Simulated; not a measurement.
A trial form of RbScInC₆N₆

Theory: DFT PBE, scalar-relativistic, plane waves, PAW. Cutoff 420 eV, Gaussian smearing, Γ-centred meshes. Cell and atoms relax first on a coarse mesh and then on a finer one. In between, the cell is made exact in the group found at 0.06 Å. In metals the finer mesh still leaves noise of several meV/atom or more. The steps can't lower the symmetry of their start. Collinear spin is switched on along the way, since trial moments persisted in a coarse test.

The cell of RbScInC₆N₆ is invented: cyanide-bridged rock-salt net of two metals, 1 guest cations a cell (F-43m, No. 216). The dimensions are guesses.

```
Rb Sc In C N
1.0
     0.00000    5.28950    5.28950
     5.28950    0.00000    5.28950
     5.28950    5.28950    0.00000
Rb Sc In C N
1 1 1 6 6
Direct
  0.75000 0.75000 0.75000
  0.00000 0.00000 0.00000
  0.50000 0.50000 0.50000
  0.80887 0.19113 0.19113
  0.19113 0.19113 0.80887
  0.80887 0.19113 0.80887
  0.19113 0.80887 0.80887
  0.80887 0.80887 0.19113
  0.19113 0.80887 0.19113
  0.69827 0.30173 0.30173
  0.30173 0.30173 0.69827
  0.69827 0.30173 0.69827
  0.30173 0.69827 0.69827
  0.69827 0.69827 0.30173
  0.30173 0.69827 0.30173
```

Energies over the elements count from the elements' standard structures at the same level (N₂ as a molecule), with no fitted energy shifts.

Question: Where does the relaxation end?

Answer: The symmetry stays F-43m (No. 216). The volume per atom grows by 26.4 %, from 19.7 to 24.9 Å³. The shortest distance stays 1.17 Å (C–N). The energy falls by about 0.25 eV/atom (the start's value is from the coarse mesh). The end is written in a standard setting, so origin, axes and order of atoms can differ from the start's. Conventional cell: a = 11.437 Å. Rb is surrounded by 12 C at 4.08 Å and 12 N at 4.09 Å; Sc has 6 C at 2.33 Å; around In lie 6 N at 2.22 Å; C has 1 N at 1.17 Å, 1 Sc at 2.33 Å, 4 C at 3.29 Å, 1 In at 3.39 Å, 4 N at 4.05 Å, 2 Rb at 4.08 Å and 4 N at 4.21 Å; N has 1 C at 1.17 Å, 1 In at 2.22 Å, 4 N at 3.13 Å, 1 Sc at 3.50 Å, 4 C at 4.05 Å, 2 Rb at 4.09 Å and 4 C at 4.21 Å.

```cif
data_structure
_symmetry_space_group_name_H-M 'P 1'
_symmetry_Int_Tables_number 1
_cell_length_a 8.0873
_cell_length_b 8.0873
_cell_length_c 8.0873
_cell_angle_alpha 60.000
_cell_angle_beta 60.000
_cell_angle_gamma 60.000
_cell_volume 374.02
loop_
_atom_site_label
_atom_site_type_symbol
_atom_site_fract_x
_atom_site_fract_y
_atom_site_fract_z
_atom_site_occupancy
Rb1 Rb 0.75000 0.75000 0.75000 1
Sc1 Sc 0.00000 0.00000 0.00000 1
In1 In 0.50000 0.50000 0.50000 1
C1 C 0.79632 0.20368 0.20368 1
C2 C 0.79632 0.79632 0.20368 1
C3 C 0.20368 0.79632 0.20368 1
C4 C 0.20368 0.79632 0.79632 1
C5 C 0.20368 0.20368 0.79632 1
C6 C 0.79632 0.20368 0.79632 1
N1 N 0.69376 0.30624 0.30624 1
N2 N 0.69376 0.69376 0.30624 1
N3 N 0.30624 0.69376 0.30624 1
N4 N 0.30624 0.69376 0.69376 1
N5 N 0.30624 0.30624 0.69376 1
N6 N 0.69376 0.30624 0.69376 1
```

Question: Give its energy and gap.

Answer: The energy over the elements is +0.11 eV/atom and the gap on the 6×6×6 mesh of the 15-atom cell is 0 eV (a metal). The net moment per atom is 0.07 μB. The moment by site is Sc 0.3 μB.

It can't be a ground state, since the elements alone are lower.

The last run used collinear spin and Gaussian smearing of 0.10 eV. The reference form of C is held partly by dispersion forces, which this level lacks. Another magnetic order may lie lower. Symmetry constrained the relaxation, so the result can be a saddle point. Site moments count only spheres around the atoms; the net moment includes the space between them.

Wall time of the runs with 15 atoms in the input, where recorded: PBE single point (3 runs), 4.1 to 22 s each; PBE cell relaxation (2 runs), 45 s to 1.8 min each. They ran on one thread of AMD EPYC 9R45 (Zen 5). Launch command: `dft run input.yaml --threads 1 --pin off --max-ram 2560MiB --backend cpu --events-out ev --progress --plain --runs-dir out`. Each time covers all that its run computed. The hosts were shared, so the times are rough. The program was a development build.
